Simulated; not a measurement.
**What a trial cell of Hf3O2 relaxes into**

Method: DFT PBE, scalar-relativistic, plane waves, PAW. Cutoff 420 eV, Γ-centred k mesh, Gaussian smearing, no spin polarisation in the final step.

Hf3O2 was placed on the sites of a reported Mg3P2 cell (Pn-3m, No. 224), with O in place of P, Hf in place of Mg, at a guessed volume.

```yaml
crystal:
  lattice:
    - [5.53210, 0.00000, 0.00000]
    - [0.00000, 5.53210, 0.00000]
    - [0.00000, 0.00000, 5.53210]
  atoms:
    - { symbol: Hf, position: [0.00000, 0.50000, 0.50000] }
    - { symbol: Hf, position: [0.00000, 0.50000, 0.00000] }
    - { symbol: Hf, position: [0.50000, 0.00000, 0.50000] }
    - { symbol: Hf, position: [0.00000, 0.00000, 0.50000] }
    - { symbol: Hf, position: [0.50000, 0.00000, 0.00000] }
    - { symbol: Hf, position: [0.50000, 0.50000, 0.00000] }
    - { symbol: O, position: [0.25000, 0.25000, 0.25000] }
    - { symbol: O, position: [0.25000, 0.75000, 0.75000] }
    - { symbol: O, position: [0.75000, 0.75000, 0.25000] }
    - { symbol: O, position: [0.75000, 0.25000, 0.75000] }
```

Steps on the 8×8×8 mesh (10 atoms). 5 of 7 steps are shown, and the free energy counts from the last. Trial steps that were taken back and renewals of the plane-wave basis can be among the rows.

```tsv
step	ΔF (meV/atom)	V (Å³/atom)	P (GPa)
1	4.1	16.93	-3.05
2	0.4	16.26	2.06
3	-0.7	16.53	-0.07
5	0.0	16.52	-0.07
7	0.0	16.51	0.00
```

A final relaxation ran on a 8×8×8 mesh. The relaxed crystal, Pn-3m (No. 224):

```cif
data_structure
_symmetry_space_group_name_H-M 'Pn-3m:1'
_symmetry_Int_Tables_number 224
_cell_length_a 5.4856
_cell_length_b 5.4856
_cell_length_c 5.4856
_cell_angle_alpha 90.000
_cell_angle_beta 90.000
_cell_angle_gamma 90.000
_cell_volume 165.07
loop_
_atom_site_label
_atom_site_type_symbol
_atom_site_symmetry_multiplicity
_atom_site_Wyckoff_symbol
_atom_site_fract_x
_atom_site_fract_y
_atom_site_fract_z
_atom_site_occupancy
Hf1 Hf 6 d 0.00000 0.50000 0.50000 1
O1 O 4 b 0.25000 0.25000 0.25000 1
```

```json
{"Volume per atom": "16.51 Å³", "Density": "11.42 g/cm³", "Energy over the elements": "-0.95 eV/atom", "Gap on the 8×8×8 mesh": "0 eV (a metal)"}
```

Formation energies are uncorrected and refer to the elements' standard structures at the same level (O₂ as a molecule).

The final run used a 8×8×8 mesh on its 10-atom cell and 0.10 eV smearing. For metals, differences of a few meV/atom aren't resolved. Spin–orbit coupling is left out.

A structure relaxed within its symmetry needn't be a true minimum.

Cost: 2 runs of about 5.3 core-minutes in all, on Intel Xeon Platinum 8375C (Ice Lake) (shared hosts).